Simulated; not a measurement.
CdS (honeycomb monolayer), relaxed with r2SCAN. The sheet's in-plane cell has a = 4.223 Å, b = 4.223 Å (γ = 120.0°), and its outermost atoms lie 0.00 Å apart along the normal. Cd has 3 S at 2.44 Å; S has 3 Cd at 2.44 Å.

The axes x, y and z are those of this cell:
```
CELL_PARAMETERS angstrom
4.22291 0.00000 0.00000
-2.11145 3.65714 0.00000
0.00000 0.00000 24.60000
ATOMIC_POSITIONS crystal
Cd 0.33333 0.66667 0.33330
S 0.66667 0.33333 0.33337
```
Two periodic directions, a and b.

Unstrained: PBE gives a direct gap of 1.676 eV at Γ. With r2SCAN the gap is 2.150 eV and direct, at Γ. HSE06 gives a direct gap of 2.728 eV at Γ. Meshes: PBE 12×12×1, r2SCAN 12×12×1, HSE06 6×6×1. Strains are changes of length per length. After each strain the atoms were relaxed again with r2SCAN within the symmetry that the strain leaves, so tilts or polar shifts that break it weren't tested; points keep the names that they have in the unstrained zone. The cell comes from a prototype generator: it can be a known phase or a hypothetical one. Spin polarisation is off.

Task: Apply uniaxial -4.0 % along y, other directions held. How far does the gap move, against the unstrained cell?

Result: PBE: the gap goes from 1.676 to 1.650 eV (-0.026 eV). r2SCAN: the gap goes from 2.150 to 2.122 eV (-0.028 eV). HSE06: the gap goes from 2.728 to 2.711 eV (-0.017 eV). The r2SCAN energy rises by 19.6 meV an atom.

Task: Apply in-plane biaxial +2.0 %. How far does the gap move, against the unstrained cell?

Result: PBE: the gap goes from 1.676 to 1.541 eV (-0.135 eV); with r2SCAN the top three valence levels at Γ, grouped 2+1 from the top over 1340 meV, become 2+1 over 1077 meV. r2SCAN: the gap goes from 2.150 to 2.010 eV (-0.140 eV). HSE06: the gap goes from 2.728 to 2.571 eV (-0.157 eV). The r2SCAN energy rises by 14.5 meV an atom.

Task: Estimate what in-plane biaxial -1.5 % does to the gap.

Result: PBE: the gap goes from 1.676 to 1.772 eV (+0.096 eV). r2SCAN: the gap goes from 2.150 to 2.247 eV (+0.097 eV). HSE06: the gap goes from 2.728 to 2.836 eV (+0.108 eV). The r2SCAN energy rises by 9.2 meV an atom.

Task: Apply in-plane biaxial -5.0 %. How far does the gap move, against the unstrained cell?

Result: PBE: the gap goes from 1.676 to 1.926 eV (+0.250 eV). r2SCAN: the gap goes from 2.150 to 2.341 eV (+0.191 eV). HSE06: the gap goes from 2.728 to 2.913 eV (+0.185 eV). The r2SCAN energy rises by 97.0 meV an atom.

Spin-orbit coupling is left out.

The meshes of the hybrids are coarse, so their gaps aren't converged to the digits shown.

For some runs the program warns that the potential is rough where the density is thin, which bears on empty states near the vacuum.

The splittings at Γ are without spin-orbit coupling, which regroups them where it is of like size.

Wall-clock times with 2 atoms in the input: PBE single point (5 runs), 3.6 to 7.5 s each; r2SCAN single point (5 runs), 9 to 17 s each; HSE06 single point (5 runs), 78 s to 1.9 min each. They ran on 4 threads of AMD EPYC 7R43 (Zen 3). Launch command: `dft run input.yaml --threads 4 --pin off --max-ram 5529MiB --backend cpu --events-out ev --progress --plain --runs-dir out`. Each time covers all that its run computed. The hosts were shared with other jobs. The program was a development build.
